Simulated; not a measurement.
Elements on the sites of an ideal fcc lattice, at a guessed lattice constant:

```
CELL_PARAMETERS angstrom
-4.01246 4.01246 -4.01246
4.01246 4.01246 4.01246
4.01246 -4.01246 -4.01246
ATOMIC_POSITIONS crystal
Ag 0.25000 0.00000 0.75000
Ag 0.00000 0.25000 0.75000
Ag 0.50000 0.00000 0.50000
Ag 0.25000 0.25000 0.50000
Ag 0.50000 0.75000 0.75000
Ag 0.00000 0.50000 0.50000
Ag 0.25000 0.50000 0.25000
Ag 0.75000 0.25000 0.00000
Ir 0.75000 0.50000 0.75000
Ir 0.75000 0.00000 0.25000
Ir 0.50000 0.25000 0.25000
Ir 0.75000 0.75000 0.50000
Ir 0.00000 0.00000 0.00000
Ir 0.00000 0.75000 0.25000
Ir 0.50000 0.50000 0.00000
Ir 0.25000 0.75000 0.00000
```

Cell and atoms were relaxed without symmetry on coarser meshes and computed once more. Level of theory: DFT PBEsol, scalar-relativistic, plane waves, PAW.

Plane waves to 420 eV, a k mesh through Γ of 6×6×6 on the computed 16-atom cell and Gaussian smearing (0.10 eV); no spin polarisation.

The relaxation ran on 2×2×2 (shifted) and then 4×4×4 k points with a smearing of 0.1 eV, from sites shaken by 0.02 Å.

Problem. What does the relaxation give?

Solution. A volume of 15.22 Å³/atom and no gap on the mesh. It lies 0.34 eV/atom above the elements' standard states (static lattices, no corrections for gases). The atoms leave their sites by 0.09 Å (root mean square) and 0.18 Å at most, and the cell stretches by up to 0.5 % at fixed volume.

```yaml
crystal:
  lattice:
    - [-3.91981, 3.91019, -3.94969]
    - [3.94284, 3.93330, 3.94968]
    - [3.91981, -3.91018, -3.94968]
  atoms:
    - { symbol: Ag, position: [0.24817, 0.00140, 0.74660] }
    - { symbol: Ag, position: [0.00049, 0.24953, 0.74959] }
    - { symbol: Ag, position: [0.50477, 0.00395, 0.50710] }
    - { symbol: Ag, position: [0.25073, 0.24955, 0.50147] }
    - { symbol: Ag, position: [0.49742, 0.74952, 0.74652] }
    - { symbol: Ag, position: [0.00356, 0.49509, 0.49943] }
    - { symbol: Ag, position: [0.24562, 0.49764, 0.24540] }
    - { symbol: Ag, position: [0.75235, 0.24950, 0.99981] }
    - { symbol: Ir, position: [0.75800, 0.52047, 0.74900] }
    - { symbol: Ir, position: [0.72895, 0.97858, 0.23615] }
    - { symbol: Ir, position: [0.50454, 0.24952, 0.25364] }
    - { symbol: Ir, position: [0.75114, 0.72971, 0.48647] }
    - { symbol: Ir, position: [0.00664, 0.98657, 0.99927] }
    - { symbol: Ir, position: [0.97739, 0.74953, 0.22650] }
    - { symbol: Ir, position: [0.51313, 0.51247, 0.01870] }
    - { symbol: Ir, position: [0.25718, 0.76934, 0.02006] }
```

Spin-orbit coupling is left out, which matters for the bands of heavy elements.

Cost: 2 runs of about 6.9 core-minutes in all (earlier runs that led there not counted), on Intel Xeon Platinum 8488C (Sapphire Rapids) (shared hosts).